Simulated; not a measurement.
Computed with an electronic-structure code, DFT PBE, scalar-relativistic, plane waves, PAW. All cells share a 420 eV cutoff and Γ-centred k meshes spaced about 0.3 Å⁻¹ or finer (0.25 for metals, 2π included). No spin polarisation.

Relaxed structures of TiNbTe3, with energies over the first row. Coordination counts Te atoms around Nb and Ti (those within 1.25 times the shortest such distance or 1.15 times the sum of covalent radii, 1.27 where that leaves under three).

| # | form | sites | V (Å³/atom) | coordination | ΔE (meV/atom) |
| --- | --- | --- | --- | --- | --- |
| 1 | P-31m | Ti 1b, 1a; Nb 2c; Te 6k | 25.3 | Ti 6, Nb 6 | 0 |
| 2 | R-3 | Ti 6c; Nb 6c; Te 18f | 25.9 | Ti 6, Nb 6 | 15 |
| 3 | P-31m | Ti 2d; Nb 2c; Te 6k | 25.1 | Ti 6, Nb 6 | 23 |

A further structure, relaxed alike:

```cif
data_structure
_symmetry_space_group_name_H-M 'P 1'
_symmetry_Int_Tables_number 1
_cell_length_a 7.2030
_cell_length_b 3.6911
_cell_length_c 9.7315
_cell_angle_alpha 90.000
_cell_angle_beta 105.352
_cell_angle_gamma 90.000
_cell_volume 249.50
loop_
_atom_site_label
_atom_site_type_symbol
_atom_site_fract_x
_atom_site_fract_y
_atom_site_fract_z
_atom_site_occupancy
Ti1 Ti 0.29381 0.25000 0.49909 1
Ti2 Ti 0.70619 0.75000 0.50091 1
Nb1 Nb 0.11036 0.25000 0.13232 1
Nb2 Nb 0.88964 0.75000 0.86768 1
Te1 Te 0.72354 0.25000 0.01333 1
Te2 Te 0.50813 0.25000 0.30760 1
Te3 Te 0.01915 0.75000 0.33895 1
Te4 Te 0.27646 0.75000 0.98667 1
Te5 Te 0.49187 0.75000 0.69240 1
Te6 Te 0.98085 0.25000 0.66105 1
```

Q: Place it among the others.

A: It is the lowest, 57 meV/atom below row 1, with space group P2_1/m (No. 11) and 24.9 Å³/atom. Counting Te atoms around Nb and Ti, this cell and row 1 both have Ti 6, Nb 6. Ti has 5 Te at 2.72–2.85 Å, 1 Te at 3.07 Å and 1 Nb at 3.46 Å; Nb has 6 Te at 2.72–2.93 Å, 2 Nb at 3.22 Å and 1 Ti at 3.46 Å; Te on its first site has 3 Nb at 2.72–2.78 Å; around Te on its second site lie 3 Ti at 2.72–2.75 Å and 1 Nb at 2.92 Å; 1 more site not described.

The k mesh leaves some 4 meV/atom of noise in the energy of each metallic cell. These runs have no spin–orbit coupling, which can matter for Te. Trial moments fell under 0.15 μB along the way in P2_1/m, P-31m and R-3; another start might hold them. With atoms moved at random, the further cell came back. Row 1, row 2 and row 3 had no clear such test and can be saddle points. Some structure types and database cells were kept out of the candidates from the start, so a known form may be missing.

Wall times, where recorded: PBE single point (4 runs, 10 atoms), 33 s to 2.5 min each on one thread; PBE cell relaxation (4 runs, 10 atoms), 3.2 to 7.1 min each on one thread; PBE phonon run, 31 min on 3 threads. They ran on Intel Xeon Platinum 8488C (Sapphire Rapids). Launch command of the longest: `dft run input.yaml --threads 3 --pin off --max-ram 7680MiB --backend cpu --events-out ev --progress --plain --runs-dir out`. The times give a sense of scale, and aren't a controlled comparison. The hosts were shared, and the program was a development build.
